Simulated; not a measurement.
Method: DFT PBE, scalar-relativistic, plane waves, PAW. Cutoff 420 eV, Γ-centred meshes of about 0.25 Å⁻¹ or finer for metals and 0.3 Å⁻¹ for insulators (2π included), Gaussian smearing. Collinear spin where magnetic atoms keep a moment.

Relaxed structures of Rb2ZrH4, with energies over the first row. Coordination counts H atoms around Rb and Zr (those within 1.25 times the shortest such distance or 1.15 times the sum of covalent radii; a plus sign parts nearer from farther groups; a slash parts the counts of unlike sites).

```csv
#,form,sites,V (Å³/atom),coordination,ΔE (meV/atom),moments
1,R-3m,"Rb 6c; Zr 3a; H 6c, 6c",19.9,"Rb 3, Zr 8",0,no moments
2,P-4m2,"Rb 2e; Zr 1c; H 2g, 2f",22.8,"Rb 6, Zr 6",10,no moments
3,Amm2,"Rb 2b, 2a; Zr 2b; H 2b, 2a, 2b, 2a",18.6,"Rb 6/4+4, Zr 5",60,no moments
4,P4/mmm,Rb 2e; Zr 1b; H 4l,25.5,"Rb 4, Zr 8",139,no moments
```

A further structure, relaxed alike (ferromagnetic moments up to 0.3 μB):

```
Rb Zr H
1.0
    -2.07964    2.07964    7.65165
     2.07964   -2.07964    7.65165
     2.07964    2.07964   -7.65165
Rb Zr H
2 1 4
Direct
  0.65370 0.65370 0.00000
  0.34630 0.34630 0.00000
  0.00000 0.00000 0.00000
  0.86280 0.86280 0.00000
  0.13720 0.13720 0.00000
  0.50000 0.00000 0.50000
  0.00000 0.50000 0.50000
```

Question: Where does it fall in the ranking, and at what energy?

Answer: It falls between rows 2 and 3, 30 meV/atom above row 1, with space group I4/mmm (No. 139) and 18.9 Å³/atom; it is of the K2NiF4 type. Counting H atoms around Rb and Zr, this cell has Rb 9, Zr 6 and row 1 has Rb 3, Zr 8. Rb is surrounded by 4 H at 2.95 Å, 5 H at 3.14–3.20 Å and 4 Zr at 3.77 Å; around Zr lie 6 H at 2.08–2.10 Å and 8 Rb at 3.77 Å; H on a site of symmetry 4mm is surrounded by 1 Zr at 2.10 Å, 4 Rb at 2.95 Å, 4 H at 2.96 Å and 1 Rb at 3.20 Å; around H on a site of symmetry mmm lie 2 Zr at 2.08 Å, 8 H at 2.94–2.96 Å and 4 Rb at 3.14 Å.

For metals, differences of a few meV/atom aren't resolved. With hydrogen, zero-point motion can shift such differences by 10 meV/atom or more. The magnetic state reached may not be the lowest. Trial moments fell under 0.15 μB along the way in R-3m and P4/mmm; another start might hold them. With atoms moved at random, row 1 and row 2 came back. Row 3, row 4 and the further cell had no clear such test and can be saddle points. Some candidate types were left out of the draw beforehand, so a known form may be missing.

Wall-clock times with 7 atoms in the input, where recorded: PBE single point (2 runs), 64 s to 1.9 min each; PBE cell relaxation (5 runs), 2.5 to 16 min each. They ran on one thread of Intel Xeon at 2.5 GHz (Skylake/Cascade Lake). Launch command: `dft run input.yaml --threads 1 --pin off --max-ram 2560MiB --backend cpu --events-out ev --progress --plain --runs-dir out`. Each time covers all that its run computed. The hosts were shared, so the times are rough. The program was a development build.
